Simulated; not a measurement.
Suppose Mg5O takes space group I4/mmm (No. 139), with Mg on 4e, 2a and 4e; O on 2b. The guess for Mg5O was proposed by analogy with related compounds.

Method: DFT PBE, scalar-relativistic, plane waves, PAW. Cutoff 420 eV, Γ-centred mesh, Gaussian smearing, no spin polarisation.

The zero of energy is the elements' standard structures at the same level (O₂ as a molecule); no fitted shifts are applied.

**Question.** Give the relaxed lattice parameters and positions.

**Answer.**

Space group I4/mmm (No. 139). a = 3.106 Å, b = 3.106 Å, c = 22.706 Å, α = 90.00°, β = 90.00°, γ = 90.00°
```json
{"atom": "Mg", "site": "4e", "symmetry": "4mm", "x": "0.0000", "y": "0.0000", "z": "0.3997"}
{"atom": "Mg", "site": "2a", "symmetry": "4/mmm", "x": "0.0000", "y": "0.0000", "z": "0.0000"}
{"atom": "Mg", "site": "4e", "symmetry": "4mm", "x": "0.0000", "y": "0.0000", "z": "0.1995"}
{"atom": "O", "site": "2b", "symmetry": "4/mmm", "x": "0.5000", "y": "0.5000", "z": "0.0000"}
```

Mg on a site of symmetry 4mm has 1 O at 2.28 Å and 12 Mg at 3.11–3.16 Å; Mg on a site of symmetry 4/mmm has 4 O at 2.20 Å; Mg on a second site of symmetry 4mm is surrounded by 12 Mg at 3.11–3.18 Å; O has 6 Mg at 2.20–2.28 Å. Another local minimum with the same sites may exist.

**Question.** And its energy and gap?

**Answer.** The energy over the elements is −0.70 eV/atom. The gap on the 14×14×14 mesh of the 6-atom cell is 0 eV (a metal).

The last run used Gaussian smearing of 0.10 eV. A structure relaxed within its symmetry needn't be a true minimum. Another cell of the same search, in P-3m1, lies 108 meV/atom lower, so this cell isn't the stable form at this level.

Wall time of the runs, where recorded: PBE single point (2 runs, 6 atoms), 17 to 18 s each; PBE cell relaxation (3 runs, 6 to 12 atoms), 15 s to 2.3 min each. They ran on one thread of Intel Xeon 6975P-C (Granite Rapids). Launch command: `dft run input.yaml --threads 1 --pin off --max-ram 2560MiB --backend cpu --events-out ev --progress --plain --runs-dir out`. Each time covers all that its run computed. The hosts were shared, and the program was a development build.
